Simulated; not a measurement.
A relaxed cell of RbCaMgC₆N₆ is given with its symmetry left out. The cell was found from a structure generator's guess, not taken from experiment.

These are results of DFT PBE, scalar-relativistic, plane waves, PAW, not measurements. Cutoff 420 eV, Γ-centred mesh, Gaussian smearing, no spin polarisation.

```cif
data_structure
_symmetry_space_group_name_H-M 'P 1'
_symmetry_Int_Tables_number 1
_cell_length_a 8.3230
_cell_length_b 8.3230
_cell_length_c 8.3230
_cell_angle_alpha 60.000
_cell_angle_beta 60.000
_cell_angle_gamma 60.000
_cell_volume 407.68
loop_
_atom_site_label
_atom_site_type_symbol
_atom_site_fract_x
_atom_site_fract_y
_atom_site_fract_z
_atom_site_occupancy
Rb1 Rb 0.75000 0.75000 0.75000 1
Ca1 Ca 0.00000 0.00000 0.00000 1
Mg1 Mg 0.50000 0.50000 0.50000 1
C1 C 0.78312 0.21688 0.21688 1
C2 C 0.78312 0.78312 0.21688 1
C3 C 0.21688 0.78312 0.21688 1
C4 C 0.21688 0.78312 0.78312 1
C5 C 0.21688 0.21688 0.78312 1
C6 C 0.78312 0.21688 0.78312 1
N1 N 0.68372 0.31628 0.31628 1
N2 N 0.68372 0.68372 0.31628 1
N3 N 0.31628 0.68372 0.31628 1
N4 N 0.31628 0.68372 0.68372 1
N5 N 0.31628 0.31628 0.68372 1
N6 N 0.68372 0.31628 0.68372 1
```

The zero of energy is the elements' standard structures at the same level (N₂ as a molecule); no fitted shifts are applied.

Problem. What space group does it have?

Solution. F-43m (No. 216). Conventional cell: a = 11.770 Å. Around Rb lie 12 C at 4.18 Å and 12 N at 4.23 Å (long against covalent radii, as for large ions); Ca has 6 C at 2.55 Å; Mg is surrounded by 6 N at 2.16 Å; around C lie 1 N at 1.17 Å, 1 Ca at 2.55 Å, 1 Mg at 3.33 Å, 4 C at 3.61 Å, 4 N at 3.97 Å and 2 Rb at 4.18 Å; N has 1 C at 1.17 Å, 1 Mg at 2.16 Å, 4 N at 3.06 Å, 1 Ca at 3.72 Å, 4 C at 3.97 Å and 2 Rb at 4.23 Å.

Problem. How far does it lie from the elements in energy?

Solution. +0.11 eV/atom. It can't be a ground state, since the elements alone are lower.

Problem. Is it a metal?

Solution. Yes, bands cross the Fermi level on the 6×6×6 mesh.

Problem. From what recipe could a structure generator have reached it?

Solution. One such recipe: cyanide-bridged rock-salt net of two metals, 1 guest cations a cell (F-43m, No. 216). Other recipes can lead to the same cell.

The last run used a 6×6×6 mesh for its 15-atom cell and Gaussian smearing of 0.10 eV. An odd number of electrons in the primitive cell allows no gap without spin; a larger cell or a magnetic state could open one. The cell is a metal run without spin; a magnetic state may lie lower. The reference form of C is held partly by dispersion forces, which this level lacks. A structure relaxed within its symmetry needn't be a true minimum.

Wall times with 15 atoms in the input, where recorded: PBE single point (3 runs), 13 to 51 s each; PBE cell relaxation (2 runs), 1.8 to 2.8 min each. They ran on one thread of Intel Xeon Platinum 8259CL (Skylake/Cascade Lake). Launch command: `dft run input.yaml --threads 1 --pin off --max-ram 2560MiB --backend cpu --events-out ev --progress --plain --runs-dir out`. This isn't a like-for-like benchmark. The hosts were shared, and the program was a development build.
